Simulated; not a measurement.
**What DFT gives for CaMg₂As₂**

```
CELL_PARAMETERS angstrom
4.40193 0.00000 0.00000
-2.20097 3.81218 0.00000
0.00000 0.00000 7.16022
ATOMIC_POSITIONS crystal
Ca 0.00000 0.00000 0.00000
Mg 0.33330 0.66670 0.63150
Mg 0.66670 0.33330 0.36850
As 0.33330 0.66670 0.24600
As 0.66670 0.33330 0.75400
```

Single point with r2SCAN, no spin polarisation. Cutoff 500 eV, PAW datasets, 7×7×4 Γ-centred k mesh, fermi-dirac filling (width 0.1 eV).

(1) Is the cell too large or too small?

(2) Describe some of the short contacts.

(3) Which element gives electrons and which takes them?

(4) Which atom feels the largest force, and which way?

(5) Is it stable against the elements?

(6) What is the band gap?

Origin: a known structure type with other elements, at an estimated volume, so it need not be a known compound.

## Answers

(1) The pressure is -1.9 GPa (compression positive), so with the atoms held at these fractions the cell would first shrink.

(2) Mg–As at 2.69 Å: least valence density 0.18 e/Å³ and ELF 0.13 there, a closed-shell (ionic or weak) contact. Ca–As at 3.09 Å: least valence density 0.13 e/Å³ and ELF 0.12 there, a closed-shell (ionic or weak) contact. Mg–Mg at 3.16 Å: least valence density 0.09 e/Å³ and ELF 0.25 there. These are pseudo-fields; inside the PAW spheres they differ from the all-electron ones.

(3) Bader charges in e: Ca +1.47, Mg +1.59, As -2.33. In the mean Mg gives up most and As takes most.

(4) The largest is on As4 (and as large on other atoms): 0.31 eV/Å, components (0.00, 0.00, 0.31). It makes 71° with the line to a nearest neighbour, Mg3 at 2.69 Å.

(5) -1.13 eV an atom against the elements' usual phases (free molecules for gases, crystals otherwise, with no correction for O₂ or N₂), so it is bound against them; other compounds may still compete. Relaxing would lower it.

(6) The gap is 1.71 eV, indirect (the least direct gap found is 2.13 eV).

Time and hardware: the run behind this (5 atoms in its input) took 62 s of wall time on one thread (processor not recorded). The program was a development build.
